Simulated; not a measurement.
# Relaxing an invented NaZrO2 structure

Level of theory: DFT PBE, scalar-relativistic, plane waves, PAW. Cutoff 420 eV, Gaussian smearing, Γ-centred meshes. Cell and atoms relax first on a coarse mesh and then on a finer one. In between, the cell is made exact in the group found at 0.06 Å. In metals the finer mesh still leaves noise of several meV/atom or more. The steps can't lower the symmetry of their start. No spin polarisation in the relaxation; trial moments died out in a coarse test.

The cell of NaZrO2 is invented: random cell by space group and Wyckoff sites (Fd-3m, No. 227). Its size is a rough estimate.

```cif
data_structure
_symmetry_space_group_name_H-M 'Fd-3m:1'
_symmetry_Int_Tables_number 227
_cell_length_a 9.2151
_cell_length_b 9.2151
_cell_length_c 9.2151
_cell_angle_alpha 90.000
_cell_angle_beta 90.000
_cell_angle_gamma 90.000
_cell_volume 782.52
loop_
_atom_site_label
_atom_site_type_symbol
_atom_site_symmetry_multiplicity
_atom_site_Wyckoff_symbol
_atom_site_fract_x
_atom_site_fract_y
_atom_site_fract_z
_atom_site_occupancy
Na1 Na 8 a 0.25000 0.25000 0.25000 1
Zr1 Zr 8 b 0.00000 0.00000 0.50000 1
O1 O 16 d 0.12500 0.62500 0.12500 1
```

The zero of energy is the elements' standard structures at the same level (O₂ as a molecule); no fitted shifts are applied.

Problem. Describe the relaxed structure.

Solution. The symmetry stays Fd-3m (No. 227). The volume per atom shrinks by 2.7 %, from 24.5 to 23.8 Å³. The shortest distance goes from 2.00 Å (Zr–O) to 1.98 Å (Zr–O). Conventional cell: a = 9.132 Å. Na is surrounded by 12 O at 3.79 Å, 4 Na at 3.95 Å and 4 Zr at 3.95 Å; Zr is surrounded by 4 O at 1.98 Å, 4 Na at 3.95 Å and 4 Zr at 3.95 Å; O is surrounded by 2 Zr at 1.98 Å, 6 O at 3.23 Å and 6 Na at 3.79 Å.

```
Na Zr O
1.0
     0.00000    4.56619    4.56619
     4.56619    0.00000    4.56619
     4.56619    4.56619    0.00000
Na Zr O
2 2 4
Cartesian
  6.8493 6.8493 6.8493
  4.5662 4.5662 4.5662
  0.0000 0.0000 0.0000
  2.2831 2.2831 2.2831
  1.1415 1.1415 1.1415
  3.4246 3.4246 1.1415
  3.4246 1.1415 3.4246
  1.1415 3.4246 3.4246
```

Problem. Give its energy and gap.

Solution.

| Item | Value |
| --- | --- |
| Formation energy | −2.25 eV/atom |
| Gap on the 8×8×8 mesh of the 8-atom cell | 0 eV (a metal) |

The last run used Gaussian smearing of 0.10 eV. Symmetry constrained the relaxation, so the result can be a saddle point. In all, the 3 runs took 62 s on 1 thread of Arm Neoverse V2 (shared host). Another cell of NaZrO2 relaxed alike, in P-4m2, lies 138 meV/atom lower, so this cell isn't the stable form at this level.
